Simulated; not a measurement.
Structure: an ordered 6-atom cell of GaB₂Sb₃ on the zincblende lattice (P3m1), at its r2SCAN minimum. Space group P3m1 (No. 156), trigonal; conventional cell a = 3.906 Å, c = 9.726 Å, 21.42 Å³ an atom. B has 4 Sb at 2.28–2.36 Å; B has 4 Sb at 2.28–2.37 Å; Ga has 4 Sb at 2.51–2.62 Å; Sb has 4 B at 2.28–2.36 Å; Sb has 3 B at 2.37 Å and 1 Ga at 2.62 Å; Sb has 1 B at 2.28 Å and 3 Ga at 2.51 Å.

```yaml
crystal:
  lattice:
    - [3.90648, 0.00000, 0.00000]
    - [-1.95324, 3.38311, 0.00000]
    - [0.00000, 0.00000, 9.72574]
  atoms:
    - { symbol: B, position: [0.00000, 0.00000, 0.98817] }
    - { symbol: B, position: [0.66667, 0.33333, 0.68071] }
    - { symbol: Ga, position: [0.33333, 0.66667, 0.33696] }
    - { symbol: Sb, position: [0.66667, 0.33333, 0.91505] }
    - { symbol: Sb, position: [0.33333, 0.66667, 0.60643] }
    - { symbol: Sb, position: [0.00000, 0.00000, 0.22268] }
```

3 runs of a plane-wave code on this cell differ in the functional (and in the settings that go with it). Levels are in eV from each run's valence top; v1 is the last filled band, c1 the first empty one.

Run A, mean stress -0.7 GPa (compression positive):

| point | v5 | v3 | v1 | c1 | c2 | c3 |
| --- | --- | --- | --- | --- | --- | --- |
| Γ | -1.95 | -1.03 | 0.00 | 0.49 | 0.80 | 2.05 |
| M | -4.51 | -4.02 | -2.17 | 0.32 | 0.84 | 1.53 |
| K | -6.12 | -3.69 | -3.25 | 1.25 | 1.47 | 1.52 |

Run B, mean stress 0.0 GPa (compression positive):

| point | v5 | v3 | v1 | c1 | c2 | c3 |
| --- | --- | --- | --- | --- | --- | --- |
| Γ | -1.89 | -1.00 | 0.00 | 0.08 | 0.35 | 1.57 |
| M | -4.33 | -3.90 | -2.10 | 0.01 | 0.52 | 1.14 |
| K | -5.86 | -3.56 | -3.16 | 0.89 | 1.13 | 1.18 |

Run C, mean stress +1.6 GPa (compression positive):

| point | v5 | v3 | v1 | c1 | c2 | c3 |
| --- | --- | --- | --- | --- | --- | --- |
| Γ | -1.83 | -0.98 | 0.00 | 0.00 | 0.15 | 1.35 |
| M | -4.14 | -3.73 | -1.99 | -0.12 | 0.33 | 0.94 |
| K | -5.62 | -3.41 | -3.00 | 0.68 | 0.94 | 0.99 |

**Question.** Match the runs to PBE, r2SCAN, HSE06.

**Answer.** A is HSE06, B is r2SCAN, C is PBE. In order of the gap: PBE none (overlap 0.12), r2SCAN 0.01, HSE06 0.32 eV.

All values are calculated for a non-magnetic cell, which may be hypothetical.

Spin-orbit coupling is left out, which matters wherever the heavy atoms make up the band edges.

The stress of a hybrid is loosely converged in these runs.

Where bands overlap, v1 and c1 are numbered by the electron count and aren't everywhere filled or empty.

Where bands overlap the cell is a metal at that level, and these k meshes limit energies, forces and stress. Overlaps of a few tenths of an eV in semilocal functionals can be an artefact that a hybrid or GW lifts.

The meshes of the hybrids are coarse, so their gaps aren't converged to the digits shown.

Wall time of the runs with 6 atoms in the input: PBE band structure, 16 s; r2SCAN single point, 27 s; PBE relaxation, 51 s; r2SCAN relaxation, 61 s; HSE06 single point, 2 min. They ran on 4 threads of Arm Neoverse V1. Launch command: `dft run input.yaml --threads 4 --pin off --max-ram 6451MiB --backend cpu --events-out ev --progress --plain --runs-dir out`. Each time covers all that its run computed. The hosts were shared, and the program was a development build.
